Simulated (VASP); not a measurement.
InSb (distorted CsCl): a PBE single-point calculation in VASP

INCAR

```
ENCUT = 520
EDIFF = 1E-7
NSW = 0
PREC = Accurate
LASPH = .TRUE.
SIGMA = 0.02
LREAL = .FALSE.
LCHARG = .FALSE.
IBRION = -1
NELM = 120
LWAVE = .FALSE.
ISIF = 2
NBANDS = 16
ISMEAR = -1
GGA = PE
```

KPOINTS

```
KPOINTS created by Atomic Simulation Environment
0
Gamma
6 6 6
0 0 0
```

POSCAR

```
In Sb
 1.0000000000000000
     3.7494999999999998   -0.0069000000000000   -0.0500000000000000
    -0.0069000000000000    3.7475000000000001    0.0791000000000000
    -0.0500000000000000    0.0791000000000000    3.8275999999999999
 In  Sb
   1   1
Cartesian
  3.6287876699999999 -0.0004506000000000  0.0355143600000000
  1.8231135199999999  1.8819276500000002  1.8986150500000001
```

VASP ran with the recommended PBE PAW datasets (18 valence electrons in the cell).

Command

```
mpirun -np 1 vasp_std
```

From OUTCAR

```
k-points           NKPTS =    112   k-points in BZ     NKDIM =    112   number of bands    NBANDS=     16

   NELECT =      18.0000    total number of electrons

   dimension x,y,z NGX =    28 NGY =   28 NGZ =   28
   dimension x,y,z NGXF=    56 NGYF=   56 NGZF=   56

  energy-cutoff  :      520.00
  volume of cell :       53.75
      direct lattice vectors                 reciprocal lattice vectors
     3.749500000 -0.006900000 -0.050000000     0.266749348  0.000417779  0.003475917
    -0.006900000  3.747500000  0.079100000     0.000417779  0.266961666 -0.005511490
    -0.050000000  0.079100000  3.827600000     0.003475917 -0.005511490  0.261419624

 k-points in reciprocal lattice and weights: KPOINTS created by Atomic Simulation Env
   0.00000000  0.00000000  0.00000000       0.005
   0.16666667  0.00000000 -0.00000000       0.009
   0.33333333 -0.00000000 -0.00000000       0.009
   0.50000000  0.00000000 -0.00000000       0.005
  -0.00000000  0.16666667  0.00000000       0.009
   0.16666667  0.16666667  0.00000000       0.009
   0.33333333  0.16666667 -0.00000000       0.009
   0.50000000  0.16666667  0.00000000       0.009
   ...

 E-fermi :   7.7564

 k-point     1 :       0.0000    0.0000    0.0000
  band No.  band energies     occupation
      1      -6.7863      2.00000
      2      -6.7753      2.00000
      3      -6.6705      2.00000
      4      -6.6685      2.00000
      5      -6.6637      2.00000
      6      -3.7439      2.00000
      7       5.7262      2.00000
      8       6.7999      2.00000
      9       7.2206      2.00000
     10       7.3277      2.00000
     11      11.7183      0.00000
     12      11.9055      0.00000
     13      15.7467      0.00000
     14      16.2626      0.00000
     15      16.6730      0.00000
     16      19.5660      0.00000

 k-point     2 :       0.1667    0.0000   -0.0000
  band No.  band energies     occupation
      1      -6.7770      2.00000
      2      -6.7549      2.00000
      3      -6.6834      2.00000
      4      -6.6762      2.00000
      5      -6.6685      2.00000
      6      -3.4708      2.00000
      7       4.1004      2.00000
      8       7.1396      2.00000
      9       7.6048      1.99898
     10       7.7892      0.32494
     11      12.0070      0.00000
     12      13.4762      0.00000
     13      14.6594      0.00000
     14      15.0827      0.00000
     15      15.2127      0.00000
     16      18.2012      0.00000

 k-point     3 :       0.3333   -0.0000   -0.0000
  band No.  band energies     occupation
      1      -6.7722      2.00000
      2      -6.7110      2.00000
      3      -6.7014      2.00000
      4      -6.6996      2.00000
      5      -6.6667      2.00000
      6      -2.7193      2.00000
      7       1.8543      2.00000
      8       7.9945      0.00001
      9       8.4327      0.00000
     10       8.7272      0.00000
     11      12.0711      0.00000
     12      12.5224      0.00000
     13      12.9291      0.00000
     14      13.0693      0.00000
     15      16.0322      0.00000
     16      17.7016      0.00000

 k-point     4 :       0.5000    0.0000   -0.0000
  band No.  band energies     occupation
      1      -6.7701      2.00000
      2      -6.7243      2.00000
      3      -6.7126      2.00000
      4      -6.6747      2.00000
      5      -6.6647      2.00000
      6      -2.0787      2.00000
      7       0.6671      2.00000
      8       8.7215      0.00000
      9       9.1393      0.00000
     10       9.9919      0.00000
     11      10.3324      0.00000
     12      11.4400      0.00000
     13      11.9073      0.00000
     14      13.3655      0.00000
     15      14.8529      0.00000
     16      20.2203      0.00000

 k-point     5 :      -0.0000    0.1667    0.0000
  band No.  band energies     occupation
      1      -6.7773      2.00000
      2      -6.7544      2.00000
      3      -6.6828      2.00000
      4      -6.6779      2.00000
      5      -6.6674      2.00000
      6      -3.4694      2.00000
      7       4.0951      2.00000
      8       7.1883      2.00000
      9       7.5565      1.99991
     10       7.7903      0.31017
     11      11.9692      0.00000
     12      13.5206      0.00000
     13      14.5076      0.00000
     14      15.1380      0.00000
     15      15.3070      0.00000
     16      18.2228      0.00000

 k-point     6 :       0.1667    0.1667    0.0000
  band No.  band energies     occupation
      1      -6.7586      2.00000
      2      -6.7425      2.00000
      3      -6.6960      2.00000
      4      -6.6820      2.00000
      5      -6.6787      2.00000
      6      -3.1906      2.00000
      7       3.8382      2.00000
      8       5.7005      2.00000
      9       7.5283      1.99998
     10       9.1414      0.00000
     11      12.3644      0.00000
     12      13.5561      0.00000
     13      14.0044      0.00000
     14      14.4278      0.00000
     15      15.7572      0.00000
     16      17.1466      0.00000

 k-point     7 :       0.3333    0.1667   -0.0000
  band No.  band energies     occupation
      1      -6.7517      2.00000
      2      -6.7300      2.00000
      3      -6.7043      2.00000
      4      -6.6896      2.00000
      5      -6.6767      2.00000
      6      -2.4338      2.00000
      7       2.1118      2.00000
      8       5.9085      2.00000
      9       8.3136      0.00000
     10       9.5788      0.00000
     11      10.5937      0.00000
     12      12.6950      0.00000
     13      13.8562      0.00000
     14      14.4400      0.00000
     15      16.9341      0.00000
     16      17.7985      0.00000

 k-point     8 :       0.5000    0.1667    0.0000
  band No.  band energies     occupation
      1      -6.7498      2.00000
      2      -6.7464      2.00000
      3      -6.7160      2.00000
      4      -6.6774      2.00000
      5      -6.6595      2.00000
      6      -1.8003      2.00000
      7       0.9767      2.00000
      8       6.7664      2.00000
      9       8.2945      0.00000
     10       8.9480      0.00000
     11      11.3109      0.00000
     12      11.7823      0.00000
     13      12.4635      0.00000
     14      14.9656      0.00000
     15      16.8845      0.00000
     16      18.1040      0.00000

 k-point     9 :      -0.3333    0.1667    0.0000
  band No.  band energies     occupation
      1      -6.7513      2.00000
      2      -6.7306      2.00000
      3      -6.7045      2.00000
      4      -6.6895      2.00000
      5      -6.6763      2.00000
      6      -2.4396      2.00000
      7       2.1233      2.00000
      8       5.9268      2.00000
      9       8.2851      0.00000
     10       9.5562      0.00000
     11      10.6017      0.00000
     12      12.8182      0.00000
     13      13.7344      0.00000
     14      14.4225      0.00000
     15      17.2537      0.00000
     16      17.7574      0.00000

 k-point    10 :      -0.1667    0.1667    0.0000
  band No.  band energies     occupation
      1      -6.7586      2.00000
      2      -6.7424      2.00000
      3      -6.6960      2.00000
      4      -6.6834      2.00000
      5      -6.6771      2.00000
      6      -3.1943      2.00000
      7       3.8482      2.00000
      8       5.7184      2.00000
      9       7.5086      1.99999
     10       9.1429      0.00000
     11      12.3227      0.00000
     12      13.5504      0.00000
     13      14.1658      0.00000
     14      14.4086      0.00000
     15      15.5152      0.00000
     16      17.6442      0.00000

 k-point    11 :       0.0000    0.3333    0.0000
  band No.  band energies     occupation
      1      -6.7726      2.00000
      2      -6.7092      2.00000
      3      -6.7034      2.00000
      4      -6.6993      2.00000
      5      -6.6661      2.00000
      6      -2.7125      2.00000
      7       1.8443      2.00000
      8       8.0134      0.00001
      9       8.3925      0.00000
     10       8.7526      0.00000
     11      11.9506      0.00000
     12      12.4972      0.00000
     13      12.9765      0.00000
     14      13.1376      0.00000
     15      16.0405      0.00000
     16      17.7210      0.00000

 k-point    12 :       0.1667    0.3333   -0.0000
  band No.  band energies     occupation
      1      -6.7522      2.00000
      2      -6.7298      2.00000
      3      -6.7052      2.00000
      4      -6.6884      2.00000
      5      -6.6766      2.00000
      6      -2.4285      2.00000
      7       2.1015      2.00000
      8       5.9170      2.00000
      9       8.3043      0.00000
     10       9.5791      0.00000
     11      10.5919      0.00000
     12      12.6145      0.00000
     13      13.9072      0.00000
     14      14.4695      0.00000
     15      17.0240      0.00000
     16      17.8168      0.00000

 ...

  Total        0.4308819      0.4964934      0.4352912     -0.1232642     -0.1766339      0.0261397
  in kB       12.8437991     14.7995573     12.9752308     -3.6742795     -5.2651325      0.7791751
  external PRESSURE =      13.5395291 kB  Pullay stress =       0.0000000 kB

 POSITION                                       TOTAL-FORCE (eV/Angst)
 -----------------------------------------------------------------------------------
      3.62879     -0.00045      0.03551         0.115992     -0.004384     -0.165281
      1.82311      1.88193      1.89862        -0.115992      0.004384      0.165281
 -----------------------------------------------------------------------------------
    total drift:                                0.000082     -0.000095      0.000517

  FREE ENERGIE OF THE ION-ELECTRON SYSTEM (eV)
  ---------------------------------------------------
  free  energy   TOTEN  =        -6.4725796693 eV

  energy  without entropy=       -6.4710019246  energy(sigma->0) =       -6.47179080
```

* gap between bands v and c on the k mesh: -3.30 eV (bands overlap: a metal)
* least direct gap on the k mesh: 0.11 eV
* pressure: 1.4 GPa
* largest force: 0.20 eV/Å

Band v is the last that the valence electrons fill when counted band by band, and c is the next.

The run took about 60 s on one core of a shared host (Intel Xeon Platinum 8488C) and held 0.23 GiB at most.
